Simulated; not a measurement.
Theory: DFT PBE, scalar-relativistic, plane waves, PAW. Settings: cutoff 420 eV, Γ-centred meshes spaced at most about 0.3 Å⁻¹, and about 0.25 Å⁻¹ or finer for metals (2π included), Gaussian smearing. No spin polarisation.

These are static total energies at zero pressure.

Compare these two cells of AlB2Sb3, each relaxed at this level.

1.

```cif
data_structure
_symmetry_space_group_name_H-M 'I-4m2'
_symmetry_Int_Tables_number 119
_cell_length_a 3.9184
_cell_length_b 3.9184
_cell_length_c 17.1461
_cell_angle_alpha 90.000
_cell_angle_beta 90.000
_cell_angle_gamma 90.000
_cell_volume 263.26
loop_
_atom_site_label
_atom_site_type_symbol
_atom_site_symmetry_multiplicity
_atom_site_Wyckoff_symbol
_atom_site_fract_x
_atom_site_fract_y
_atom_site_fract_z
_atom_site_occupancy
Al1 Al 2 d 0.50000 0.00000 0.25000 1
B1 B 4 f 0.00000 0.50000 0.07420 1
Sb1 Sb 2 a 0.00000 0.00000 0.00000 1
Sb2 Sb 4 e 0.50000 0.50000 0.14906 1
```

2.

```cif
data_structure
_symmetry_space_group_name_H-M 'P3m1'
_symmetry_Int_Tables_number 156
_cell_length_a 3.9228
_cell_length_b 3.9228
_cell_length_c 9.8996
_cell_angle_alpha 90.000
_cell_angle_beta 90.000
_cell_angle_gamma 120.000
_cell_volume 131.93
loop_
_atom_site_label
_atom_site_type_symbol
_atom_site_symmetry_multiplicity
_atom_site_Wyckoff_symbol
_atom_site_fract_x
_atom_site_fract_y
_atom_site_fract_z
_atom_site_occupancy
Al1 Al 1 a 0.00000 0.00000 0.00421 1
B1 B 1 c 0.66667 0.33333 0.35012 1
B2 B 1 b 0.33333 0.66667 0.65293 1
Sb1 Sb 1 c 0.66667 0.33333 0.58140 1
Sb2 Sb 1 a 0.00000 0.00000 0.27636 1
Sb3 Sb 1 b 0.33333 0.66667 0.88497 1
```

Question: Which would you expect to be lower, and how large is the difference?

Answer: Cell 1 is lower, by 25 meV/atom. Cell 1 has Al and B ordered on zinc blende sites, space group I-4m2 (No. 119), 21.9 Å³/atom and a gap of 0.25 eV on its mesh; cell 2 has Al and B ordered on zinc blende sites, space group P3m1 (No. 156), 22.0 Å³/atom and no gap. Even the lower one lies +0.33 eV/atom against the reference forms of the elements (uncorrected), so neither is stable at this level. In cell 1, Al has 4 Sb at 2.61 Å; B has 4 Sb at 2.34 Å; Sb on a site of symmetry -4m2 has 4 B at 2.34 Å; 1 more site not described. In cell 2, Al is surrounded by 4 Sb at 2.55–2.69 Å; B on its first site has 4 Sb at 2.29–2.38 Å; around Sb on its first site lie 4 B at 2.29–2.37 Å; 3 more sites not described. Both come from invented guesses. The lowest form computed isn't among them: it has Al and B ordered on wurtzite sites, space group Cmc2_1 (No. 36), 21.7 Å³/atom and lies 51 meV/atom below the best shown.

The k mesh leaves some 4 meV/atom of noise in the energy of each metallic cell. Spin–orbit coupling, which can matter for Sb, is left out. Kohn–Sham gaps at this level usually fall short of measured ones. The missing spin–orbit coupling can work the other way here. Cells relaxed within their symmetry can be saddle points. Some structure types and database cells were kept out of the candidates from the start, so a known form may be missing.
